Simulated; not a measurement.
# Charge transition levels of Zn started in the widest void in β-Si3N4 (first site at 0.068, 0.075, 0.448 in fractions of the cell)

Supercell of 43 atoms (a = 7.625 Å, b = 7.625 Å, c = 8.731 Å, α = 90.00°, β = 90.00°, γ = 120.00°), the single k point (¼, ¼, ¼) without its symmetry partners, the program with PAW and plane waves, without spin–orbit coupling. Each charge state was relaxed with PBEsol; other functionals are single points on PBEsol atoms; where several starts ran, each row takes the lowest. The valence top and gap of the host come from its small cell on a dense mesh, with the band extrema sought between the mesh points, lined up by the mean potential. Energies hold the monopole and alignment terms (assumed dielectric constant 8) and put the Fermi level at the host's valence top.

PBEsol (host gap 4.19 eV):

| charge | energy less that of q = +2 (eV) | moment (μB) | nearest atoms to the placed atom or the middle of the vacant sites (Å) |
| --- | --- | --- | --- |
| +2 | 0.000 | 0 (no spin) | N 2.19, N 2.19, N 2.21, Si 2.73 |
| +1 | 1.212 | 1.0 | N 2.42, N 2.43, N 2.45, Si 2.72 |
| 0 | 3.091 | 0 (no spin) | N 2.56, N 2.56, N 2.59, Si 2.71 |
| −1 | 7.711 | 1.0 | N 2.63, Si 2.64, N 2.65, N 2.65 |

(1) Where do the PBEsol transition levels lie? A level (q/q′) is [E(q′) − E(q)]/(q − q′).

HSE06 (host gap 5.76 eV):

| charge | energy less that of q = +2 (eV) | moment (μB) | nearest atoms to the placed atom or the middle of the vacant sites (Å) |
| --- | --- | --- | --- |
| +2 | 0.000 | 0 (no spin) | N 2.19, N 2.19, N 2.21, Si 2.73 |
| +1 | 2.201 | 1.0 | N 2.42, N 2.43, N 2.45, Si 2.72 |

(2) Where do the HSE06 transition levels lie? A level (q/q′) is [E(q′) − E(q)]/(q − q′).

(3) By HSE06 the formation energies against the elements at the valence top are -0.87 eV (q = +2), 1.33 eV (q = +1). Which of these states is stable with the Fermi level 4.32 eV above the valence top?

A level within a few tenths of an eV of an edge may be shallow, or near the edge only because that functional's gap is too small. A cell of this size at one k point can't place a shallow carrier.

Each state relaxed from few starts and may have missed a lower structure; the structure can change with the charge, also beyond the atoms listed.

The alignment term reaches 1.08 eV here, and the levels are uncertain by a good part of that.

A level outside the gap means that one of its two charge states isn't stable for a Fermi level in the gap, in this cell.

Answers

(1) Among the charges computed, from the valence top: (+2/+1) at 1.21 eV; (+1/0) at 1.88 eV; (0/−1) at 4.62 eV, above the gap.

(2) Among the charges computed, from the valence top: (+2/+1) at 2.20 eV.

(3) E(q) + q·E_F gives 7.77 eV (q = +2), 5.65 eV (q = +1), so q = +1 (charges beyond the list could lie lower).

Interstitial Zn acts as a deep double donor in these results. In the +2 state it has a filled 3d shell and an empty 4s shell. The next two electrons probably enter a state of mainly Zn 4s character, antibonding towards the N lone pairs. This would explain why the nearest N atoms retreat from 2.19 to 2.42 and then 2.56 Å while the closest Si hardly moves. Both PBEsol donor levels lie far below the conduction band, so the interstitial should trap electrons or compensate holes rather than supply free electrons. Their order gives the singly charged, paramagnetic state a stability window of its own.

HSE06 places the first donor level higher above the valence top, probably in part because exact exchange lowers the N 2p band. With the Fermi level at 4.32 eV, the neutral state, missing from the HSE06 set, would probably lie below +1, given the modest spacing of the PBEsol donor levels. Whether Zn prefers this void to a Si site, where it would be expected to act as an acceptor, remains open.

Wall time of the runs, where recorded: PBEsol single point (5 runs, 2 to 42 atoms), 1.5 to 6.9 s each on 7 to 8 threads, plus one NVIDIA GB300 GPU for 2 of the runs; PBEsol relaxation (4 runs, 43 atoms), 7.3 to 61 s each on 7 to 8 threads, plus one NVIDIA GB300 GPU for 3 of the runs; HSE06 single point (6 runs, 2 to 43 atoms), 7 to 48 s each on 2 to 8 threads, plus one NVIDIA GB300 GPU for 3 of the runs. They ran on 2 to 8 threads of Arm Neoverse V2 (where recorded), plus one NVIDIA GB300 GPU for 8 of the runs. Launch command of the longest: `dft run in.yaml --threads 7 --pin off --max-ram 13300MiB --runs-dir r --events-out ev --progress --plain`. The times give a sense of scale, and aren't a controlled comparison. Some machines were shared with other jobs. The program was a development build.
